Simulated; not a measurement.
**Cost of a DFT run on As2O3**

```yaml
crystal:
  lattice:
    - [0.0, 5.536715, 5.536715]
    - [5.536715, 0.0, 5.536715]
    - [5.536715, 5.536715, 0.0]
  atoms:
    - { symbol: As, position: [0.3955899078, 0.3955899078, 0.3955899078] }
    - { symbol: As, position: [0.4367697234, 0.8544100922, 0.8544100922] }
    - { symbol: As, position: [0.3955899078, 0.3955899078, 0.8132302766] }
    - { symbol: As, position: [0.8544100922, 0.4367697234, 0.8544100922] }
    - { symbol: As, position: [0.8132302766, 0.3955899078, 0.3955899078] }
    - { symbol: As, position: [0.8544100922, 0.8544100922, 0.8544100922] }
    - { symbol: As, position: [0.3955899078, 0.8132302766, 0.3955899078] }
    - { symbol: As, position: [0.8544100922, 0.8544100922, 0.4367697234] }
    - { symbol: O, position: [0.9277220306, 0.5722779694, 0.5722779694] }
    - { symbol: O, position: [0.3222779694, 0.6777220306, 0.3222779694] }
    - { symbol: O, position: [0.5722779694, 0.9277220306, 0.9277220306] }
    - { symbol: O, position: [0.6777220306, 0.3222779694, 0.6777220306] }
    - { symbol: O, position: [0.5722779694, 0.9277220306, 0.5722779694] }
    - { symbol: O, position: [0.3222779694, 0.3222779694, 0.6777220306] }
    - { symbol: O, position: [0.9277220306, 0.5722779694, 0.9277220306] }
    - { symbol: O, position: [0.6777220306, 0.6777220306, 0.3222779694] }
    - { symbol: O, position: [0.3222779694, 0.6777220306, 0.6777220306] }
    - { symbol: O, position: [0.5722779694, 0.5722779694, 0.9277220306] }
    - { symbol: O, position: [0.6777220306, 0.3222779694, 0.3222779694] }
    - { symbol: O, position: [0.9277220306, 0.9277220306, 0.5722779694] }
kpoints:
  mp_grid: { grid: [3, 3, 3] }
scf:
  occupations: { method: fermi_dirac, width: 0.02 }
hamiltonian:
  xc: r2scan
  pseudopotentials: { kind: paw }
output:
  forces: true
  stress: true
  populations: true
  efg:
    quadrupole_moments_barn: { As: 0.311, O: -0.02558 }
    contact_densities: true
```

```sh
dft run input.yaml --threads 1 --pin off --max-ram 2560MiB --backend cpu --events-out ev --progress --plain --runs-dir out
```

It runs on 1 thread of Intel Xeon Platinum 8375C CPU @ 2.90GHz (Ice Lake) (x86_64; 44 cores open to the job, memory cap 2.5 GiB, no GPU), a shared host with a load of 0.4 a core.

**Question.** How much time and memory should be set aside?

**Answer.** About 26 s of wall time (26 s of CPU time) and 1.6 GiB. The run holds 192 valence electrons in 116 bands, about 8609 plane waves a k-point and 4 irreducible k-points, and took 8 SCF iterations. Times on a shared host vary by tens of per cent.
